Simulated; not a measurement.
Level of theory: DFT PBE, scalar-relativistic, plane waves, PAW. Settings: cutoff 420 eV, Γ-centred meshes spaced at most about 0.3 Å⁻¹, and about 0.25 Å⁻¹ or finer for metals (2π included), Gaussian smearing. No spin polarisation.

Each guess is relaxed in cell and atoms at zero pressure, on a coarse mesh first where it starts far from rest and then on a converged one. The steps can't lower the symmetry of the start, but it can rise. Energies are static (0 K, no zero-point motion).

Two unrelaxed guesses for Ta2Mo:

A.

```xyz
3
Lattice="4.1560 0.0000 0.0000 0.0000 4.1560 0.0000 0.0000 0.0000 2.7378" Properties=species:S:1:pos:R:3 pbc="T T T"
Ta    0.0000    2.0780    1.3689
Ta    2.0780    0.0000    1.3689
Mo    0.0000    0.0000    0.0000
```

B.

```xyz
3
Lattice="-1.9832 1.9832 2.6503 1.9832 -1.9832 2.6503 1.9832 1.9832 -2.6503" Properties=species:S:1:pos:R:3 pbc="T T T"
Ta    0.0000    1.9832    1.3252
Ta    1.9832    0.0000    1.3252
Mo    0.0000    0.0000    0.0000
```

Task: Where do they end, and which end is lower?

Result: B ends lower, by 41 meV/atom. A: P4/mmm at 15.8 Å³/atom → P4/mmm at 20.3 Å³/atom; B: I4/mmm at 13.9 Å³/atom → Fm-3m (fluorite type) at 20.4 Å³/atom. Counting all near atoms (those within 1.25 times the shortest distance at each site; a plus sign parts nearer from farther groups), the end of A has Ta 4+6, Mo 8+2 and the end of B has Ta 4+6, Mo 8. End of A. Conventional cell: a = 4.377 Å, c = 3.172 Å. Ta has 4 Mo at 2.70 Å and 6 Ta at 3.10–3.17 Å; around Mo lie 8 Ta at 2.70 Å and 2 Mo at 3.17 Å. End of B. Conventional cell: a = 6.261 Å. Ta has 4 Mo at 2.71 Å and 6 Ta at 3.13 Å; Mo is surrounded by 8 Ta at 2.71 Å.

Ends held by symmetry can be saddle points. Neither end is the lowest form computed: that has Ta and Mo ordered on bcc sites, space group I4/mmm (No. 139) and lies 0.78 eV/atom below the better end. Even the lowest of the cells shown lies +0.64 eV/atom against the elements. These runs have no spin–orbit coupling, which can matter for Ta. Some types were kept out of the candidates beforehand, so the set may lack a known form.
